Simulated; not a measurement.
LaZn in the CsCl-type structure

Method: PBE, scalar-relativistic; no spin polarisation; PAW, 420 eV, 10×10×10 k-mesh, Gaussian smearing of 0.05 eV. The datasets are the program's generated set soft_2.

```
La Zn
1.0
     3.76246    0.00000    0.00000
     0.00000    3.76246    0.00000
     0.00000    0.00000    3.76246
La Zn
1 1
Direct
  0.00000 0.00000 0.00000
  0.50000 0.50000 0.50000
```

The start was a prototype's sites filled with these elements; the Crystallography Open Database holds the compound in this structure.

The cell has space group Pm-3m (read at 0.01 Å). In it the stress is 0.01, 0.01, 0.01, 0.00, 0.00, 0.00 GPa and the largest force component 0.000 eV/Å. Each change below starts from this cell, without further relaxation. Stress is in GPa, positive in compression, in the order xx, yy, zz, yz, xz, xy; energies are counted from the cell above and are free energies with the smearing's entropy, which match forces and stress in a metal.

Question: One atom was moved along a Cartesian axis, and these forces appeared. Which atom, and about how far?
```tsv
atom	Fx (eV/Å)	Fy	Fz
La1	-0.104	0.000	0.000
Zn2	0.104	0.000	0.000
```

Answer: Atom 1 (La) is moved by 0.05 Å along x; the energy changes by 2.6 meV per cell. Moving the other atom the opposite way is the same thing.

Question: One atom was moved along a Cartesian axis, and these forces appeared. Which atom, and about how far?
```tsv
atom	Fx (eV/Å)	Fy	Fz
La1	-0.422	0.000	0.000
Zn2	0.422	0.000	0.000
```

Answer: Atom 1 (La) is moved by 0.20 Å along x; the energy changes by 41.8 meV per cell. Moving the other atom the opposite way is the same thing.

Question: What stress follows from an engineering strain of -1 % in xx, atoms carried along?

Answer: 0.72, 0.38, 0.38, 0.00, 0.00, 0.00 GPa; the energy changes by 1.2 meV per cell.
The change of the stress over the strain gives a clamped-atom stiffness of about 71 GPa for this component, a secant value that lies under the elastic constant in tension and over it in compression, by several per cent for each per cent of strain.
In a harmonic crystal the energy would rise by V(½Cε² − σ₀ε), with σ₀ the stress of the unstrained cell, = 1.2 meV, which matches.

Question: A single strain component, atoms carried along, gave the stress 0.04, 0.03, 0.04, 0.00, -0.71, 0.00. Which component, and about how large?

Answer: An engineering strain of 2 % in xz; the energy changes by 2.3 meV per cell.

Question: All atoms and the cell are disturbed at random:
```
CELL_PARAMETERS angstrom
3.76287 -0.00652 -0.01944
-0.00652 3.73269 -0.02675
-0.01944 -0.02675 3.76279
ATOMIC_POSITIONS crystal
La 0.98225 0.01546 0.01229
Zn 0.51775 0.48454 0.48771
```
Give the energy change, the stress and the forces.

Answer: 46.2 meV per cell; stress 0.74, 0.99, 0.75, 0.83, 0.01, -0.30 GPa.
```tsv
atom	Fx (eV/Å)	Fy	Fz
La1	0.288	-0.273	-0.215
Zn2	-0.288	0.273	0.215
```

Question: All atoms and the cell are disturbed at random:
```
CELL_PARAMETERS angstrom
3.76365 -0.02226 -0.02630
-0.02226 3.73048 0.01531
-0.02630 0.01531 3.81789
ATOMIC_POSITIONS crystal
La 0.02095 0.00580 0.98067
Zn 0.47905 0.49420 0.51933
```
Give the energy change, the stress and the forces.

Answer: 53.0 meV per cell; stress 0.27, 0.61, -0.17, -0.47, -0.17, 0.62 GPa.
| atom | Fx (eV/Å) | Fy | Fz |
| --- | --- | --- | --- |
| La1 | -0.327 | -0.128 | 0.300 |
| Zn2 | 0.327 | 0.128 | -0.300 |

For elements this heavy, spin–orbit coupling would shift levels and gaps; it isn't included here.

The cubic cell resists every homogeneous strain tried, but not equally. The stresses of 0.72 and 0.38 GPa under axial compression imply a soft tetragonal shear, clearly softer than the xz shear. The geometry of the CsCl type suggests why: the La–Zn contacts lie along the body diagonals, so a volume-conserving tetragonal strain leaves their lengths unchanged to first order, while an xz shear stretches some and shortens others. Resistance to the tetragonal distortion must therefore come largely from La–La and Zn–Zn interactions and the conduction electrons.

Both atoms sit on inversion centres, which homogeneous strain preserves. No internal relaxation follows, and the clamped-atom stiffness is also the relaxed one. The restoring force on the La sublattice grows almost in proportion to displacement up to 0.20 Å, so the zone-centre optical mode is stable and nearly harmonic along this axis. These one-cell distortions cannot exclude a phonon instability at shorter wavelength, which would need a larger cell to appear.

Timing: 7 timed runs behind this (PBE single point; inputs of 2 atoms) took 3.5 to 23 s of wall time each (median 8.7 s), on 2 threads of Arm Neoverse V1. Launch command: `dft run input.yaml --threads 2 --pin off --max-ram 2662MiB --backend cpu --events-out ev --progress --plain --runs-dir out`. The hosts were shared with other jobs. The program was a development build.
